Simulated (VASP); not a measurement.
Nb3B4: relaxation of cell and atoms with PBE

Nb3B4:

```xyz
7
Lattice="4.3881 0.0000 0.0000 0.0000 4.3881 0.0000 0.0000 0.0000 4.3881" Properties=species:S:1:pos:R:3 pbc="T T T"
Nb    0.0000    0.0000    2.1940
Nb    2.1940    0.0000    0.0000
Nb    0.0000    2.1940    0.0000
B     3.1624    3.1624    3.1624
B     1.2256    1.2256    3.1624
B     1.2256    3.1624    1.2256
B     3.1624    1.2256    1.2256
```

The cell was built by a generator and needn't be a form met in nature.

The cell isn't the ideal one: species swapped into the Ge3As4 type (P-43m, No. 215).

* Program: VASP 6.6.1
* Task: relaxation of cell and atoms
* Functional: PBE
* Potentials or basis: VASP PAW PBE potentials, release 64 (Nb_sv, B)
* Cutoff: 600 eV
* k mesh: 4 × 4 × 4
* Occupations: gaussian, width 0.1 eV
* Spin: no spin polarisation
* Dipole correction: no
* Further INCAR settings: ALGO = Normal; EDIFF = 1e-06; IBRION = 2; EDIFFG = -0.04; NSW = 90; ISIF = 3

```
Relaxed volume                         : 12.19 Å³/atom
Relaxed cell                           : a = 4.403 Å, b = 4.403 Å, c = 4.403 Å, α = 90.00°, β = 90.00°, γ = 90.00°
Space group after relaxing (to 0.05 Å) : P-43m (No. 215)
Energy gained by relaxing              : 1290.1 meV/atom
Ionic steps                            : 18
Pressure after relaxing                : -0.1 GPa
Largest force after relaxing           : 0.005 eV/Å
Band gap on the k mesh                 : none (metal or under the smearing width)
```

Forces in eV/Å, atoms in the order of the input:
```
Nb   0.000  0.000  0.000
Nb   0.000  0.000  0.000
Nb   0.000  0.000  0.000
B   -0.003 -0.003 -0.003
B    0.003  0.003 -0.003
B    0.003 -0.003  0.003
B   -0.003  0.003  0.003
```

Step by step:
```
step  energy change (eV)  largest force (eV/Å)  pressure (GPa)  volume (Å³)
   1              0.0000                4.6689           51.21        84.49
   2              0.6902                1.0962          -27.90       140.99
   3             -3.7717                1.0461           -6.43       106.88
   4             -3.7953                1.2435           -4.02       105.19
   5             -3.7961                1.3080           -3.22       104.66
   6             -4.1923                1.5058           -3.76       101.80
   7             -5.8829                2.6707           -4.80        93.52
   8             -8.1328                4.2523           21.26        78.34
   9             -7.4051                3.2788           -1.96        87.93
  10             -8.7356                1.9839            4.86        83.04
  11             -8.8681                0.0142           11.82        80.67
  12             -8.8878                0.7127            9.57        81.34
  13             -8.6269                3.4782            5.57        83.99
  14             -8.9536                0.4010            7.77        82.19
  15             -9.0285                0.1126           -1.17        85.77
  16             -9.0307                0.0433            0.08        85.23
  17             -9.0307                0.0513           -0.03        85.29
  18             -9.0308                0.0054           -0.11        85.34
```

Final structure:
```yaml
crystal:
  lattice:
    - [4.40261, 0.00000, 0.00000]
    - [0.00000, 4.40261, 0.00000]
    - [0.00000, 0.00000, 4.40261]
  atoms:
    - { symbol: Nb, position: [0.00000, 0.00000, 0.50000] }
    - { symbol: Nb, position: [0.50000, 0.00000, 0.00000] }
    - { symbol: Nb, position: [0.00000, 0.50000, 0.00000] }
    - { symbol: B, position: [0.63911, 0.63911, 0.63911] }
    - { symbol: B, position: [0.36089, 0.36089, 0.63911] }
    - { symbol: B, position: [0.36089, 0.63911, 0.36089] }
    - { symbol: B, position: [0.63911, 0.36089, 0.36089] }
```

Levels at points of the mesh, in eV from the Fermi level:
| k point | band 22 | band 23 | band 24 | band 25 | band 26 | band 27 | band 28 | band 29 |
| --- | --- | --- | --- | --- | --- | --- | --- | --- |
| (0.00, 0.00, 0.00) | -4.07 | -3.43 | -0.30 | -0.30 | -0.30 | 2.09 | 2.09 | 3.82 |
| (0.50, 0.00, 0.00) | -2.31 | -2.28 | -0.44 | 0.09 | 0.09 | 0.21 | 0.25 | 1.26 |
| (0.50, 0.50, 0.00) | -1.13 | -1.13 | -1.08 | -0.78 | 0.12 | 0.54 | 0.54 | 0.84 |
| (0.50, 0.50, 0.50) | -1.36 | -0.62 | -0.62 | -0.62 | -0.13 | -0.13 | -0.13 | 0.60 |

Run time: 10 min on 1 thread of AMD EPYC 7R43 64-Core Processor (Zen 3), with other jobs on the host, peak memory 0.19 GiB.
